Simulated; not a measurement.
The calculation used DFT PBE, scalar-relativistic, plane waves, PAW. Settings: cutoff 420 eV, Γ-centred meshes spaced at most about 0.3 Å⁻¹ (2π included), Gaussian smearing. No spin polarisation.

These are static total energies at zero pressure.

Question: Order these relaxed structures of Rb2PbS2 by energy, lowest first, with the energy over the lowest of them.
A.

```xyz
5
Lattice="-2.1169 4.0627 5.0806 2.1169 -4.0627 5.0806 2.1169 4.0627 -5.0806" Properties=species:S:1:pos:R:3 pbc="T T T"
Rb    2.1169    0.0000    3.3253
Rb    0.0000    4.0627    1.7553
Pb    0.0000    0.0000    0.0000
S     0.0000    2.0742    5.0806
S     2.1169    1.9885    0.0000
```

B.

```xyz
5
Lattice="4.2839 0.0000 0.0000 -0.0136 5.4129 0.0000 -2.1095 -2.5286 8.1108" Properties=species:S:1:pos:R:3 pbc="T T T"
Rb   -0.8387    2.0188    6.1623
Rb    3.4411   -0.7417    3.1516
Pb    3.4190    1.7288    0.1925
S     1.3045   -0.5248    5.7031
S     1.2795    3.2873    1.0121
```

C.

```xyz
5
Lattice="2.3429 1.3527 10.2039 -2.3429 1.3527 10.2039 0.0000 -2.7053 10.2039" Properties=species:S:1:pos:R:3 pbc="T T T"
Rb    0.0000    0.0000    7.1051
Rb    0.0000    0.0000   23.5066
Pb    0.0000    0.0000    0.0000
S     0.0000    0.0000   11.7970
S     0.0000    0.0000   18.8148
```

Answer: B (0 meV/atom), A (141 meV/atom), C (163 meV/atom). Forms: B P1; A Immm; C R-3m. Counting S atoms around Pb and Rb (those within 1.25 times the shortest such distance or 1.15 times the sum of covalent radii; a plus sign parts nearer from farther groups; the shortest distance is added where it is long for a bond; a slash parts the counts of unlike sites): B has Rb 4/5, Pb 3; A has Rb 4+2, Pb 4; C has Rb 3, Pb 6 from 3.1 Å. Origin: A and C, invented; B, invented, then shaken at random and relaxed again.

These runs have no spin–orbit coupling, which can matter for Pb. Cells relaxed within their symmetry can be saddle points. Some types were kept out of the candidates beforehand, so the set may lack a known form.
